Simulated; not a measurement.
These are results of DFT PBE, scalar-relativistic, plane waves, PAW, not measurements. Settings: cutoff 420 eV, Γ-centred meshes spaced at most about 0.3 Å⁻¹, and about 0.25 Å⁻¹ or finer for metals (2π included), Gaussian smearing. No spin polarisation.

Temperature and zero-point effects are left out.

Two relaxed structures of Sn2As:

A.

```yaml
crystal:
  lattice:
    - [4.53581, -3.17818, 0.00000]
    - [4.53581, 3.17818, 0.00000]
    - [0.00000, 0.00000, 5.50276]
  atoms:
    - { symbol: Sn, position: [0.06554, 0.29738, 0.75000] }
    - { symbol: Sn, position: [0.70263, 0.93446, 0.75000] }
    - { symbol: Sn, position: [0.93446, 0.70263, 0.25000] }
    - { symbol: Sn, position: [0.29738, 0.06554, 0.25000] }
    - { symbol: As, position: [0.49889, 0.50111, 0.75000] }
    - { symbol: As, position: [0.50111, 0.49889, 0.25000] }
```

B.

```yaml
crystal:
  lattice:
    - [4.07591, 0.00000, 0.00000]
    - [-2.03795, 3.52984, 0.00000]
    - [0.00000, 0.00000, 5.56621]
  atoms:
    - { symbol: Sn, position: [0.33333, 0.66667, 0.69836] }
    - { symbol: Sn, position: [0.66667, 0.33333, 0.30164] }
    - { symbol: As, position: [0.00000, 0.00000, 0.00000] }
```

Question: Which is lower in energy, and by how much?

Answer: B is lower, by 120 meV/atom. A has space group Cmcm (No. 63), 26.4 Å³/atom and no gap on its mesh; B has the anti-cadmium iodide type, space group P-3m1 (No. 164), 26.7 Å³/atom and no gap. Counting As atoms around Sn (those within 1.25 times the shortest such distance or 1.15 times the sum of covalent radii, 1.27 where that leaves under three), A has Sn 2 and B has Sn 3. Both come from invented guesses. Shaken at random and relaxed again, B came back. Checks on B: no imaginary mode on a 2×2×1 q mesh.

In P-3m1 an odd number of electrons in the primitive cell allows no gap without spin; a larger cell or a magnetic state could open one. Cells without such a test can be saddle points.
